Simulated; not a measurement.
The system is TiAs.

```
CELL_PARAMETERS angstrom
3.58633 0.00000 0.00000
0.00000 3.58633 0.00000
0.00000 0.00000 2.80932
ATOMIC_POSITIONS crystal
Ti 0.00000 0.00000 0.00000
As 0.50000 0.50000 0.00000
```

The cell was built by a generator and needn't be a form met in nature.

Base run:

```yaml
Program: an electronic-structure code
Functional: revPBE
Potentials_or_basis: built-in PAW
Cutoff: "420 eV (not typed: the program's choice for these potentials)"
k_mesh: 8 × 8 × 9
Occupations: fermi-dirac, width 0.05 eV
Spin: no spin polarisation
```

Its results: band gap on the k mesh none (metal or under the smearing width); pressure 6.9 GPa.

Q: After a change of settings the same cell gave: band gap on the k mesh none (metal or under the smearing width); pressure 7.6 GPa. Which change was it?
A. functional from revPBE to BLYP
B. functional from revPBE to r2SCAN; cutoff from 420 eV (not typed: the program's choice for these potentials) to 500 eV (not typed: the program's choice for these potentials)
C. functional from revPBE to RPBE

A: C.

Caveats: the PAW data sets come from PBE, with cores solved anew for the run's functional, which leaves a small shift of forces and pressure.

Runs at the PBE level aren't shown here.

Wall times with 2 atoms in the input: RPBE band structure, 2 s; revPBE band structure, 2 s; BLYP band structure, 2.2 s; r2SCAN band structure, 6.5 s. They ran on 2 threads of Arm Neoverse V2. The times give a sense of scale, and aren't a controlled comparison. The hosts were shared, and the program was a development build.
